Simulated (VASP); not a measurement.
The system is Si2Ge.

```
CELL_PARAMETERS angstrom
4.15538 0.00000 0.00000
0.00000 4.15538 0.00000
0.00000 0.00000 2.74007
ATOMIC_POSITIONS crystal
Si 0.50000 0.00000 0.50000
Si 0.00000 0.50000 0.50000
Ge 0.00000 0.00000 0.00000
```

The cell was built by a generator and needn't be a form met in nature.

| Item | Value |
| --- | --- |
| Program | VASP 6.6.1 |
| Task | relaxation of cell and atoms |
| Functional | PBE |
| Potentials or basis | VASP PAW PBE potentials, release 64 (Si, Ge_d) |
| Cutoff | 520 eV |
| k mesh | 5 × 5 × 7 |
| Occupations | gaussian, width 0.15 eV |
| Spin | no spin polarisation |

At the start: pressure 19.8 GPa; volume 15.77 Å³/atom.

Q: How do energy, volume and symmetry change on relaxing?

A: Over 9 steps the energy falls by 575.6 meV/atom and the volume is 17.97 Å³/atom (+13.9 %); space group P4/mmm (No. 123, to 0.05 Å).

The path:
```csv
step,energy change (eV),largest force (eV/Å),pressure (GPa),volume (Å³)
1,0.0000,0.0000,19.81,47.31
2,-0.6055,0.0000,-3.26,61.95
3,-0.6359,0.0000,-0.40,58.88
4,-0.6358,0.0000,0.38,58.63
5,-0.6764,0.0000,-0.33,58.73
6,-0.8648,0.0000,-0.79,58.89
7,-1.1619,0.0000,-2.73,58.66
8,-1.7163,0.0000,-2.70,56.25
9,-1.7268,0.0000,0.10,53.90
```

Final structure:
```xyz
3
Lattice="3.6268 0.0000 0.0000 0.0000 3.6268 0.0000 0.0000 0.0000 4.0976" Properties=species:S:1:pos:R:3 pbc="T T T"
Si    1.8134    0.0000    2.0488
Si    0.0000    1.8134    2.0488
Ge    0.0000    0.0000    0.0000
```

Time and hardware: the PBE cell relaxation behind this (3 atoms in its input) took 29 s on one MPI rank of Intel Xeon Platinum 8488C (Sapphire Rapids). Command: `mpirun -np 1 vasp_std > vasp.out`. The host was shared with other jobs, which can slow a run.
